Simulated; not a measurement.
input.yaml

```yaml
crystal:
  lattice:
    - [2.8135447319, 0.0, 0.0]
    - [-1.4067723659, 2.4366012125, 0.0]
    - [0.0, 0.0, 9.4219329901]
  atoms:
    - { symbol: Au, position: [1.0, 1.0, 0.0] }
    - { symbol: Au, position: [1.0, 1.0, 0.5] }
    - { symbol: Au, position: [0.3333333333, 0.6666666667, 0.25] }
    - { symbol: Au, position: [0.6666666667, 0.3333333333, 0.75] }
hamiltonian:
  xc: r2scan
  pseudopotentials:
    kind: paw
    paw:
      Au: "pseudopotentials/Au.paw"
basis:
  ecutwfc: 500
  fft_grid_basis: typed
kpoints:
  mp_grid: { grid: [14, 14, 4], shift: [0, 0, 0] }
magnetization:
  spin_polarized: false
scf:
  occupations: { method: fermi_dirac, width: 0.1 }
  lower_state_search: "off"
output:
  stress: true
```

and its output:

```
Engine: dft, x86_64-unknown-linux-gnu
Pseudopotentials: kind: paw
Pseudopotential: Au, paw, valence charge 19, recommended cutoff 500 eV (meta_gga) 
Functional definition: r2SCAN
  parameter k0 = 0.174
  parameter k1 = 0.065
  parameter a1 = 4.9479
  exchange = r2scan_x(k0 = k0, k1 = k1, a1 = a1)
  correlation = r2scan_c
Crystal: 4 atoms, lattice volume = 64.592 Å³
Basis set: ecut = 500 eV, 1631 PW (Γ), exchange–correlation on 96×96×288 points (64 copies of the dense FFT grid, shifted against one another)
Bands: 43, of which v1, the nominal top of the filled ones, is band 38 counted from 1 (37 counted from 0)
Symmetry: 24 space group operations
Space group: P63/mmc (ITA 194), of the structure as read, at distance tolerance 4.0e-5 Å
k-points: 72 of 784
Non-local potential: Au, projectors of the file, l = 0: 3, l = 1: 2, l = 2: 2, l = 3: 1
PAW form: soft (Blöchl's): semilocal exchange-correlation on the pseudo side does not see the compensation charge
PAW frozen core: Au, regenerated for the run's functional (the file was generated under x = pbe(κ = 0.804, μ = 0.2195149727645171), c = pbe(β = 0.06672455060314922))
PAW one-centre angular grid: Au, 590 points (default); XC on 160 Gauss nodes
Initial density: superposition of atomic densities (neutral atoms: chi_scale 0, normalization atom), corrected by the library's trained network
Initial wavefunctions: pseudopotential atomic-orbital guess
Functional: x = r2scan, c = r2scan; τ floored in thin density (d = 2e-4 eV/Å³)
SCF iter   1: F=-52653.705029 eV  HF=-52653.783803 eV  |F-HF|=7.88e-2  |Δ(HF+E_count)|=         —  Δρ=1.43e-2  dr2=1.28e-1  dr2_τ=1.53e-2  ethr=1.77e-3  ⟨swp⟩=5.9  Hψ=10090  notcnv=0
SCF iter   2: F=-52653.754665 eV  HF=-52653.760819 eV  |F-HF|=6.15e-3  |Δ(HF+E_count)|=   2.30e-2  Δρ=6.21e-3  dr2=2.25e-2  dr2_τ=3.48e-3  ethr=1.68e-4  ⟨swp⟩=2.3  Hψ=5330  notcnv=0  defer=2
SCF iter   3: F=-52653.761315 eV  HF=-52653.760912 eV  |F-HF|=4.03e-4  |Δ(HF+E_count)|=   9.33e-5  Δρ=1.98e-3  dr2=1.90e-3  dr2_τ=1.05e-4  ethr=2.96e-5  ⟨swp⟩=2.0  Hψ=4768  notcnv=0  defer=2
SCF iter   4: F=-52653.761645 eV  HF=-52653.761621 eV  |F-HF|=2.36e-5  |Δ(HF+E_count)|=   7.09e-4  Δρ=5.37e-4  dr2=1.23e-4  dr2_τ=9.13e-6  ethr=2.50e-6  ⟨swp⟩=2.0  Hψ=6119  notcnv=0  defer=2
SCF iter   5: F=-52653.761686 eV  HF=-52653.761690 eV  |F-HF|=3.69e-6  |Δ(HF+E_count)|=   6.85e-5  Δρ=1.62e-4  dr2=1.88e-5  dr2_τ=1.10e-6  ethr=1.61e-7  ⟨swp⟩=2.6  Hψ=5906  notcnv=0  defer=2
SCF iter   6: F=-52653.761696 eV  HF=-52653.761696 eV  |F-HF|=2.15e-8  |Δ(HF+E_count)|=   5.75e-6  Δρ=3.56e-5  dr2=9.46e-7  dr2_τ=1.04e-7  ethr=2.48e-8  ⟨swp⟩=2.0  Hψ=4676  notcnv=0  defer=2
SCF iter   7: F=-52653.761696 eV  HF=-52653.761696 eV  |F-HF|=1.49e-8  |Δ(HF+E_count)|=   4.50e-7  Δρ=1.66e-5  dr2=1.85e-7  dr2_τ=1.48e-8  ethr=1.32e-10  ⟨swp⟩=4.9  Hψ=12640  notcnv=0
SCF iter   8: F=-52653.761696 eV  HF=-52653.761696 eV  |F-HF|=8.25e-9  |Δ(HF+E_count)|=   4.93e-8  Δρ=6.44e-6  dr2=3.05e-8  dr2_τ=8.00e-10  ethr=1.32e-10  ⟨swp⟩=4.0  Hψ=10349  notcnv=0
SCF 1 converged in 8 iterations: F = -52653.761696 eV  dr2 = 3.05e-8
SCF converged after 8 iterations
Free energy (F): -52653.761696 eV
Harris-Foulkes:  -52653.761696 eV  (|F-HF|=8.25e-9)
Internal energy: -52653.720682 eV  (E = F + TS)
E sigma→0 (E₀):  -52653.741189 eV
Entropy (-TS):   -0.041015 eV (-10.254 meV/atom)
Fermi energy:    22.030341 eV
--- Per-component energies (eV) ---
  E_band       = -807.236021
  E_kinetic    = 2428.712544
  E_local      = -6520.339727  (includes V_loc(G=0)·N_el)
  E_nonlocal   = 303.161453
  E_hartree    = 2815.132427
  E_xc         = -875.680187
  E_vxc        = -1231.775688  (∫ρ·V_xc dr)
  E_paw        = -38925.073637  (= ΣΔE_a)
  E_vpaw       = -1501.140021  (= ΣTr[D̂ρ^β])
  E_aug_tail   = 0.003071  (compensation charges beyond the density's cutoff)
  E_vtau       = 83.862883  (kinetic-family band-sum trace: ∫τ·v_τ [+ j·A + Jᵃ·Aᵃ] dr)
  E_ewald      = -11878.931331
  E_core_change = -0.705295  (= ΣΔE_core)
  E_smearing   = -0.041015  (= −TS)
  E_closure    = 0.000000  (closes the sum)
  Σ components = -52653.761696   (vs F -52653.761696, Δ=0.00e0)
--- Stress (GPa, compression-positive) ---
       16.973844       0.000000       0.000000
        0.000000      16.973844       0.000000
        0.000000       0.000000      15.192554
  P = ⅓ Tr σ = 16.3801 GPa (163.801 kbar)
```

Launched by

```sh
dft run input.yaml --threads 1 --pin off --max-ram 3584MiB --backend cpu --events-out ev --progress --plain --runs-dir out
```

On 1 thread of Intel(R) Xeon(R) Platinum 8259CL CPU @ 2.50GHz (Skylake/Cascade Lake) (shared host) this took about 37 s of wall time and 32 s of CPU time.
